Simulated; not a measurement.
## Structures of B3F: which is lowest?

Plane-wave DFT with scalar-relativistic PAW potentials, cutoff 420 eV, Γ-centred meshes chosen by cell and gap, Gaussian smearing with energies taken to zero width. Every cell was relaxed (cell and atoms) in a run of its own, within the symmetry of its start. Functional: PBE.

Relaxed structures (starts from databases or built by putting these elements on another compound's sites):
A. Pm-3m, 4 atoms in the computed cell, a = 3.191 Å; sites (symmetry × multiplicity) B 4/mm.m × 3, F m-3m × 1; start: built
B. Fm-3m, 4 atoms in the computed cell, a = 4.934 Å; sites (symmetry × multiplicity) B -43m × 8 + m-3m × 4, F m-3m × 4; start: built

**Question.** Rank them by energy. Could pressure change the order?

**Answer.**
| structure | group | E − E(lowest) (meV/atom) | V (Å³/atom) | gap on mesh (eV) |
| --- | --- | --- | --- | --- |
| B | Fm-3m | 0.0 | 7.51 | 0.00 |
| A | Pm-3m | 242 | 8.12 | 0.00 |

B is lowest, 242 meV/atom under A. The lowest is also the densest of these, so pressure wouldn't bring one of the others in at first order. Other structures may lie lower than all of these, and vibrations aren't counted.

Spin polarisation was left out, and a magnetic state may lie lower.

Timing: two timed runs behind this (PBE cell relaxation; inputs of 4 atoms) needed 20 s of wall time each, on one thread of Arm Neoverse N1. Launch command: `dft run input.yaml --threads 1 --pin off --max-ram 2560MiB --backend cpu --events-out ev --progress --plain --runs-dir out`. The hosts were shared, so the times are rough. The program was a development build.
